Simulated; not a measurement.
# Two self-consistent states of CoF2, rutile type

Aim: solve CoF2, rutile type (a borrowed structure type, volume estimated) from each of its saved states, at one geometry and mesh, and see which is lowest and how they differ.

Method: DFT, PBE, with U_eff = 6.31 eV on Co d, plane waves, PAW.

### 1 Geometry

Symmetry: P4_2/mnm, No. 136, tetragonal system. Conventional cell: a = 4.891 Å, b = 4.891 Å, c = 3.215 Å, α = 90.00°, β = 90.00°, γ = 90.00°. Co (site symmetry mmm) is surrounded by 6 F at 2.10 Å. F (site symmetry m2m) has 3 Co at 2.10 Å as nearest neighbours.

Its coordinates follow in the input file.

The states: A, Co1 up, Co2 down (collinear spin); B, Co1 up, Co2 up (collinear spin). Each run reads its own saved solution as saved_state.

### 2 Run from state A

Contents of input.yaml:

```yaml
crystal:
  lattice:
    - [4.8909682, 0.0, 0.0]
    - [0.0, 4.8909682, 0.0]
    - [0.0, 0.0, 3.21508615]
  atoms:
    - { symbol: Co, position: [0.0, 0.0, 0.0], spin: 3.0 }
    - { symbol: Co, position: [0.5, 0.5, 0.5], spin: -3.0 }
    - { symbol: F, position: [0.304, 0.304, 0.0] }
    - { symbol: F, position: [0.696, 0.696, 0.0] }
    - { symbol: F, position: [0.804, 0.196, 0.5] }
    - { symbol: F, position: [0.196, 0.804, 0.5] }
kpoints:
  mp_grid: { grid: [5, 5, 7], shift: [0, 0, 0] }
  band_path:
    path:
      - [0.0, 0.0, 0.0]
      - [0.0, 0.5, 0.0]
      - [0.5, 0.5, 0.0]
      - [0.0, 0.0, 0.0]
      - [0.0, 0.0, 0.5]
      - [0.0, 0.5, 0.5]
      - [0.5, 0.5, 0.5]
      - [0.0, 0.0, 0.5]
      - [0.0, 0.5, 0.0]
      - [0.0, 0.5, 0.5]
      - [0.5, 0.5, 0.0]
    npoints: 6
magnetization:
  spin_polarized: true
scf:
  occupations: { method: fermi_dirac }
  lower_state_search: "off"
  max_iter: 200
hamiltonian:
  pseudopotentials: { kind: paw }
  xc: pbe
  hubbard:
    projectors: all-electron-ortho-atomic
    sites: [{ species: Co, l: d, u_eff: 6.31 }]
basis:
  ecutwfc: 420
  fft_grid_basis: typed
output:
  forces: true
  stress: true
  eigenvalues: true
  bader: true
  populations: true
  elf: true
  write_potential: true
  volumetric_format: npy
  dos:
    e_range: [-12, 8]
    de: 0.05
    projected: { site_lists: { Co: [Co], F: [F] } }
checkpoint:
  read: saved_state
```

### 4 Run from state B

Changes to input.yaml since step 2:

```diff
@@ -7,3 +7,3 @@
     - { symbol: Co, position: [0.0, 0.0, 0.0], spin: 3.0 }
-    - { symbol: Co, position: [0.5, 0.5, 0.5], spin: -3.0 }
+    - { symbol: Co, position: [0.5, 0.5, 0.5], spin: 3.0 }
     - { symbol: F, position: [0.304, 0.304, 0.0] }
@@ -14,16 +14,2 @@
   mp_grid: { grid: [5, 5, 7], shift: [0, 0, 0] }
-  band_path:
-    path:
-      - [0.0, 0.0, 0.0]
-      - [0.0, 0.5, 0.0]
-      - [0.5, 0.5, 0.0]
-      - [0.0, 0.0, 0.0]
-      - [0.0, 0.0, 0.5]
-      - [0.0, 0.5, 0.5]
-      - [0.5, 0.5, 0.5]
-      - [0.0, 0.0, 0.5]
-      - [0.0, 0.5, 0.0]
-      - [0.0, 0.5, 0.5]
-      - [0.5, 0.5, 0.0]
-    npoints: 6
 magnetization:
```

(Steps that only read results are left out.)

**Question.** What will these runs give? Wanted: for each run, free energy; largest site moment; size of the net moment; gap; pressure; largest force.

The runs gave:

```
state  free energy (meV/atom)  largest site moment (μB)  size of the net moment (μB/cell)  gap (eV)  pressure (GPa)  largest force (eV/Å)  SCF cycles
    A                     0.0                      2.68                              0.00      4.60            -2.3                  0.07          12
    B                     3.0                      2.69                              6.00      4.32            -2.2                  0.07           8
```

State A lies lowest, 3.0 meV per atom under state B. Gaps that take in a band path and gaps read on the mesh alone aren't sampled alike. Every run converged, so convergence alone does not show that a state is the lowest.

Limits of this run: gaps of Fe, Co and Ni magnets can come out low on these datasets.

Cost: of two timed runs behind this (inputs of 6 atoms), the shorter took 53 s of wall time and the longer 75 s, on one thread (processor not recorded). The program was a development build.
